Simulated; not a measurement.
# BaF2 (fluorite): gap against strain (isotropic on every length)

BaF2 in the fluorite structure, relaxed with r2SCAN in a plane-wave code, then strained (isotropic on every length; changes of length per length, axes as in the cell below) with the atoms relaxed again within the symmetry that is left. Space group Fm-3m (No. 225), cubic; a = 6.194 Å in the conventional setting, 19.81 Å³ an atom. Ba has 8 F at 2.68 Å; F has 4 Ba at 2.68 Å. The values are computed, spin-unpolarised, and not measurements.

```
Ba F
1.0
     0.00000    3.09716    3.09716
     3.09716    0.00000    3.09716
     3.09716    3.09716    0.00000
Ba F
1 2
Direct
  0.00000 0.00000 0.00000
  0.25000 0.25000 0.25000
  0.75000 0.75000 0.75000
```

Gaps are the least over each mesh (PBE 8×8×8, r2SCAN 8×8×8, HSE06 6×6×6 when unstrained) and the special points, which keep their unstrained names; stress is the change from the unstrained cell, compression positive.

| strain (%) | gap, PBE (eV) | gap, r2SCAN (eV) | gap, HSE06 (eV) | edges, HSE06 | mean stress, r2SCAN (GPa) | energy rise, r2SCAN (meV/atom) |
| --- | --- | --- | --- | --- | --- | --- |
| -4.0 | 7.375 | 7.920 | 9.304 | Γ–K (0.65) → Γ | +10.00 | 63.6 |
| -2.0 | 7.108 | 7.667 | 9.037 | Γ–K (0.64) → Γ | +4.28 | 14.8 |
| -1.0 | 6.974 | 7.540 | 8.901 | Γ–K (0.64) → Γ | +1.98 | 3.6 |
| -0.92 | 6.963 | 7.529 | 8.890 | Γ–K (0.64) → Γ | +1.81 | 3.0 |
| 0.0 | 6.840 | 7.412 | 8.765 | Γ–K (0.61) → Γ | 0.00 | 0.0 |
| +1.0 | 6.707 | 7.285 | 8.628 | Γ–K (0.61) → Γ | -1.70 | 3.2 |
| +2.0 | 6.575 | 7.159 | 8.492 | Γ–K (0.61) → Γ | -3.16 | 12.5 |
| +2.95 | 6.451 | 7.040 | 8.363 | Γ–K (0.58) → Γ | -4.34 | 26.4 |
| +3.0 | 6.444 | 7.034 | 8.356 | Γ–K (0.58) → Γ | -4.39 | 27.3 |
| +4.0 | 6.315 | 6.910 | 8.222 | Γ–K (0.58) → Γ | -5.44 | 46.8 |

Between zero and the nearest strains the slope of the HSE06 gap against strain is -0.136 eV per percent for negative and -0.137 for positive strain.

The runs are scalar-relativistic, without spin-orbit coupling.

Where an edge lies off the special points, it is a point of the mesh or the k point where a search put PBE's edge or least direct gap, reused for the other functionals, whose own edges may lie a little apart.

The meshes of the hybrids are coarse, so their gaps aren't converged to the digits shown.

Wall time of the runs with 3 atoms in the input: PBE single point (10 runs), 0.78 to 1.6 s each on 2 to 4 threads; r2SCAN single point (10 runs), 1.8 to 3.3 s each on 2 to 4 threads; HSE06 single point (10 runs), 32 to 95 s each on 2 to 4 threads, plus one NVIDIA H100 GPU for 6 of the runs. They ran on 2 to 4 threads of various AMD EPYC and Arm Neoverse processors (where recorded), plus one NVIDIA H100 GPU for 6 of the runs. Launch command of the longest: `dft run input.yaml --threads 4 --pin off --max-ram 4608MiB --backend cpu --events-out ev --progress --plain --runs-dir out`. The times give a sense of scale, and aren't a controlled comparison. Some hosts were shared, so the times are rough. The program was a development build.
